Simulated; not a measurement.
## V3PN: from a trial structure to a relaxed crystal

All numbers below come from an electronic-structure code, DFT PBE, scalar-relativistic, plane waves, PAW. Cutoff 420 eV, Γ-centred k mesh, Gaussian smearing, no spin polarisation in the final step.

V3PN was placed on the cubic perovskite structure type (Pm-3m, No. 221), with P in place of Sr, N in place of Ti, V in place of O, at a guessed volume.

```
V P N
1.0
     3.77356    0.00000    0.00000
     0.00000    3.77356    0.00000
     0.00000    0.00000    3.77356
V P N
3 1 1
Direct
  0.00000 0.50000 0.50000
  0.50000 0.00000 0.50000
  0.50000 0.50000 0.00000
  0.00000 0.00000 0.00000
  0.50000 0.50000 0.50000
```

Cell and atoms relax at zero pressure; the relaxation can't lower the symmetry of the start. After a coarse first stage the cell is made exact in the group found at 0.06 Å.

Formation energies are uncorrected and refer to the elements' standard structures at the same level (N₂ as a molecule).

Question: Describe the relaxed structure.

Answer: It keeps Pm-3m (No. 221). The result still has the cubic perovskite structure. Conventional cell: a = 3.873 Å. V has 2 N at 1.94 Å; around P lie 12 V at 2.74 Å; N has 6 V at 1.94 Å.

```xyz
5
Lattice="3.8726 0.0000 0.0000 0.0000 3.8726 0.0000 0.0000 0.0000 3.8726" Properties=species:S:1:pos:R:3 pbc="T T T"
V     0.0000    1.9363    1.9363
V     1.9363    0.0000    1.9363
V     1.9363    1.9363    0.0000
P     0.0000    0.0000    0.0000
N     1.9363    1.9363    1.9363
```

Question: What are its volume, energy, density and gap?

Answer: The volume per atom is 11.62 Å³ and the density is 5.66 g/cm³. The energy over the elements is -0.64 eV/atom and the gap on the 10×10×10 mesh is 0 eV (a metal).

The final run used a 10×10×10 mesh on its 5-atom cell and 0.10 eV smearing. The k mesh leaves about 4 meV/atom of noise in metals. A later test with randomly moved atoms lowered the energy by 34 meV/atom on a coarse mesh, so it isn't stable against such moves and is likely a saddle point held by symmetry. The steps took about 40 core-seconds in all.

Cost: 6 runs of about 7.9 core-minutes in all, on Arm Neoverse V1 (shared hosts).